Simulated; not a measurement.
## Two states of CoF2

```
CELL_PARAMETERS angstrom
4.90466 0.00000 0.00000
0.00000 4.90466 0.00000
0.00000 0.00000 3.22409
ATOMIC_POSITIONS crystal
Co 0.00000 0.00000 0.00000
Co 0.50000 0.50000 0.50000
F 0.30400 0.30400 0.00000
F 0.69600 0.69600 0.00000
F 0.80400 0.19600 0.50000
F 0.19600 0.80400 0.50000
```

The numbers come from plane-wave PAW DFT: PBE, with U_eff = 2.67 eV on Co d (all-electron-ortho-atomic projectors), 420 eV, 5×5×7 Γ-centred k points, fermi-dirac occupations (width 0.1 eV). Nothing was relaxed.

State A: Co1 up, Co2 up (collinear spin). State B: Co1 up, Co2 down (collinear spin).

Task: Which state is lower, and how do they differ?

Result: State B is lower by 6.1 meV an atom at zero smearing.

| state | free energy (meV/atom) | largest moment in a small sphere (μB) | net moment (μB/cell) | gap on mesh (eV) | pressure (GPa) | largest force (eV/Å) |
| --- | --- | --- | --- | --- | --- | --- |
| A | 6.1 | 2.65 | 6.00 | 2.96 | -4.4 | 0.09 |
| B | 0.0 | 2.63 | 0.00 | 3.04 | -4.7 | 0.08 |

Origin: a known structure type with other elements, at an estimated volume, so it need not be a known compound. Caveats: gaps of Fe, Co and Ni magnets come out low on these datasets; an odd or shifted mesh can miss the band edges, so this level's true gap may be smaller.

Of two timed runs behind this (inputs of 6 atoms), the shorter took 46 s of wall time and the longer 62 s, on one thread (processor not recorded). The program was a development build.
